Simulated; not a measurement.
Structure search for Sn₅As₃

Method: DFT PBE, scalar-relativistic, plane waves, PAW. All cells share a 420 eV cutoff and Γ-centred k meshes spaced at most about 0.3 Å⁻¹ (about 0.25 or finer for metals, 2π included). No spin polarisation.

Formation energies are uncorrected and refer to the elements' standard structures at the same level. The references include grey tin.

These are static total energies at zero pressure. Larger cells and other orderings weren't all tried, so the list isn't exhaustive. For metals, differences of a few meV/atom aren't resolved. No dispersion correction is applied, so the spacing and binding between layers, chains or molecules are poorly described (P4/mmm at 24.8 Å³/atom), and this can change margins and order among such cells. In Pm-3m, P4/mmm at 24.8 Å³/atom, P4/mmm at 24.9 Å³/atom, Pmmm, P-62m an odd number of electrons in the primitive cell allows no gap without spin; a larger cell or a magnetic state could open one. The reference form of As is held partly by dispersion forces, which this level lacks.

Invented guesses were relaxed alike, and ends that match in structure were merged. ΔE counts from the first row. Coordination counts As atoms around Sn (those within 1.25 times the shortest such distance or 1.15 times the sum of covalent radii; the shortest distance is added where it is long for a bond; a slash parts the counts of unlike sites).

```
#                         reached from  type and space group  atoms  Å³/atom                                   coordination  ΔE (meV/atom)  gap on mesh (eV)
1  a cell proposed by chemical analogy       Pm-3m (No. 221)      8     25.7                           Sn 4/6/12 from 4.2 Å              0              0.00
2                 Ti3Pd5 type (P4/mmm)      P4/mmm (No. 123)      8     24.8                 Sn 4/4 from 3.1 Å/8 from 3.2 Å             86              0.00
3  a cell proposed by chemical analogy    P6_3/mcm (No. 193)     16     27.1                              Sn 5/6 from 3.3 Å             94              0.00
4                 Zn5Pd3 type (P4/mmm)      P4/mmm (No. 123)      8     24.9               Sn 2 from 3.5 Å/4/4+4 from 3.1 Å            108              0.00
5                   Ti3Al5 type (Pmmm)         Pmmm (No. 47)      8     25.1  Sn 4/4 from 3.2 Å/6 from 3.1 Å/4+4 from 3.1 Å            130              0.00
6                  Yb3Si5 type (P-62m)       P-62m (No. 189)      8     25.9                              Sn 4/6 from 3.2 Å            143              0.00
```

The lowest: Space group Pm-3m (No. 221), cubic, a = 5.905 Å. Sn on a site of symmetry m-3m is surrounded by 6 Sn at 2.95 Å; Sn on a site of symmetry 4/mmm has 2 Sn at 2.95 Å and 4 As at 2.95 Å; Sn on a second site of symmetry m-3m has 6 As at 2.95 Å; around As lie 6 Sn at 2.95 Å. Its energy over the elements is +0.01 eV/atom. The formation energy is too near zero to say whether this cell lies below the elements. An observed structure of this formula, if there is one, may be missing.

```
Sn As
1.0
     5.90465    0.00000    0.00000
     0.00000    5.90465    0.00000
     0.00000    0.00000    5.90465
Sn As
5 3
Cartesian
  0.0000 0.0000 0.0000
  2.9523 0.0000 0.0000
  2.9523 2.9523 2.9523
  0.0000 2.9523 0.0000
  0.0000 0.0000 2.9523
  2.9523 0.0000 2.9523
  2.9523 2.9523 0.0000
  0.0000 2.9523 2.9523
```

The second: Space group P4/mmm (No. 123), tetragonal, a = 3.626 Å, c = 15.107 Å. Sn on a site of symmetry 4mm has 4 As at 2.97 Å and 9 Sn at 3.45–3.63 Å; Sn on a second site of symmetry 4mm is surrounded by 4 As at 3.06 Å, 1 Sn at 3.33 Å, 8 Sn at 3.54–3.63 Å and 1 As at 3.94 Å; Sn on a site of symmetry 4/mmm has 8 As at 3.22 Å and 6 Sn at 3.45–3.63 Å; As on a site of symmetry 4mm has 4 Sn at 2.97 Å, 4 Sn at 3.22 Å, 4 As at 3.63 Å, 1 As at 3.91 Å and 1 Sn at 3.94 Å; 1 more site not described. Counting As atoms around Sn, the first has Sn 4/6/12 from 4.2 Å and the second has Sn 4/4 from 3.1 Å/8 from 3.2 Å. Cells relaxed within their symmetry can be saddle points.

```
Sn As
1.0
     3.62589    0.00000    0.00000
     0.00000    3.62589    0.00000
     0.00000    0.00000   15.10731
Sn As
5 3
Direct
  0.00000 0.00000 0.22825
  0.50000 0.50000 0.61015
  0.50000 0.50000 0.38985
  0.00000 0.00000 0.77175
  0.00000 0.00000 0.00000
  0.50000 0.50000 0.12927
  0.50000 0.50000 0.87073
  0.00000 0.00000 0.50000
```

Some types were kept out of the candidates beforehand, so the set may lack a known form.
